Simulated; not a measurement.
Theory: DFT PBE, scalar-relativistic, plane waves, PAW. Cutoff 420 eV, Γ-centred meshes of about 0.25 Å⁻¹ or finer for metals and 0.3 Å⁻¹ for insulators (2π included), Gaussian smearing. No spin polarisation.

All energies are static (0 K, no zero-point motion).

Two relaxed structures of W2CN4:

1.

```
W C N
1.0
     0.00000    3.97080    3.97080
     3.97080    0.00000    3.97080
     3.97080    3.97080    0.00000
W C N
4 2 8
Direct
  0.12500 0.62500 0.12500
  0.12500 0.12500 0.62500
  0.62500 0.12500 0.12500
  0.12500 0.12500 0.12500
  0.50000 0.50000 0.50000
  0.75000 0.75000 0.75000
  0.39075 0.39075 0.82776
  0.39075 0.82776 0.39075
  0.82776 0.39075 0.39075
  0.39075 0.39075 0.39075
  0.85925 0.42224 0.85925
  0.85925 0.85925 0.42224
  0.85925 0.85925 0.85925
  0.42224 0.85925 0.85925
```

2.

```
W C N
1.0
     2.95812    0.00000    0.00000
    -1.47906    2.56181    0.00000
     0.00000    0.00000   10.96165
W C N
2 1 4
Direct
  0.33333 0.66667 0.75169
  0.33333 0.66667 0.24831
  0.00000 0.00000 0.00000
  0.00000 0.00000 0.65626
  0.00000 0.00000 0.88549
  0.00000 0.00000 0.11451
  0.00000 0.00000 0.34375
```

**Question.** Which is lower in energy, and by how much?

**Answer.** Cell 1 is lower, by 133 meV/atom. Cell 1 has space group Fd-3m (No. 227), 8.9 Å³/atom and no gap on its mesh; cell 2 has space group P-6m2 (No. 187), 11.9 Å³/atom and no gap. Counting N atoms around C and W (those within 1.25 times the shortest such distance or 1.15 times the sum of covalent radii; a plus sign parts nearer from farther groups), cell 1 has W 6, C 4 and cell 2 has W 3+3, C 2. In cell 1, around W lie 6 N at 2.12 Å and 6 W at 2.81 Å; C is surrounded by 4 N at 1.50 Å; N is surrounded by 1 C at 1.50 Å and 3 W at 2.12 Å. In cell 2, around W lie 3 N at 2.00 Å, 3 N at 2.25 Å and 6 W at 2.96 Å; around C lie 2 N at 1.26 Å; N on its first site has 3 W at 2.00 Å; 1 more site not described. Both come from trial cells of a structure search.

No dispersion correction is applied, so the spacing and binding between layers, chains or molecules are poorly described (P-6m2), and this can change margins and order among such cells. Spin–orbit coupling, which can matter for W, is left out. The zero gap of P-6m2 may come from the functional, which often closes small gaps, or the cell may be a true semimetal. Cells relaxed within their symmetry can be saddle points.

Wall times, where recorded: PBE cell relaxation (2 runs, 7 to 14 atoms), 75 s to 6.4 min each on one thread; PBE phonon run, 5 min on 3 threads. They ran on AMD EPYC 7R43 (Zen 3). Launch command of the longest: `dft run input.yaml --threads 1 --pin off --max-ram 2560MiB --backend cpu --events-out ev --progress --plain --runs-dir out`. The times give a sense of scale, and aren't a controlled comparison. The hosts were shared, and the program was a development build.
